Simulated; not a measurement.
SrGa3 in the AuCu3-type structure

Level of theory: DFT, PBE, scalar-relativistic, no spin polarisation; plane waves to 420 eV with PAW datasets, Γ-centred 8×8×8 mesh, 0.05 eV Gaussian smearing; PAW files: the program's generated set soft_2.

```
Sr Ga
1.0
     4.52848    0.00000    0.00000
     0.00000    4.52848    0.00000
     0.00000    0.00000    4.52848
Sr Ga
1 3
Direct
  0.00000 0.00000 0.00000
  0.00000 0.50000 0.50000
  0.50000 0.50000 0.00000
  0.50000 0.00000 0.50000
```

The structure was built from a prototype; whether the compound forms in it isn't claimed.

The geometry was relaxed with PBE and stays fixed; the gap of the first row includes a band path, the others are on their meshes. A negative pressure means that the level wants a smaller cell.

| level | k-mesh | gap (eV) | P (GPa) | rough cost (core-min) |
| --- | --- | --- | --- | --- |
| PBE | 8×8×8 | metal | 0.0 | – |
| r²SCAN | 8×8×8, 500 eV | metal | -1.2 | 0.3 |
| PBEsol | 8×8×8 | metal | -2.7 | 0.12 |
| PBE with spin–orbit coupling | 8×8×8 | metal | 0.0 | 1 |

Question: Give the gap and the pressure for LDA (8×8×8).

Answer: Gap zero (metallic), pressure -4.3 GPa; cost of the order of 7 core-seconds.

**Reading the ladder.**

To first order a pressure P at this geometry moves the equilibrium volume by ΔV/V ≈ P/B0, with B0 = 39 GPa from PBE's equation of state: r²SCAN −1.19/39.1 = −3.0 %, about 22.5 Å³/atom; PBEsol −2.67/39.1 = −6.8 %, about 21.6 Å³/atom; LDA −4.31/39.1 = −11.0 %, about 20.7 Å³/atom (from 23.22). These are estimates, not relaxations, and those over 6 % overshoot where the cell shrinks, since it stiffens.

The pressures rise from LDA over PBEsol to PBE. The gradient terms favour an uneven density and so weaken the binding; PBEsol's are smaller than PBE's, and LDA has none.

Pressures are a third of the stress tensor's trace; costs are rough, on shared cores (Arm Neoverse V1).
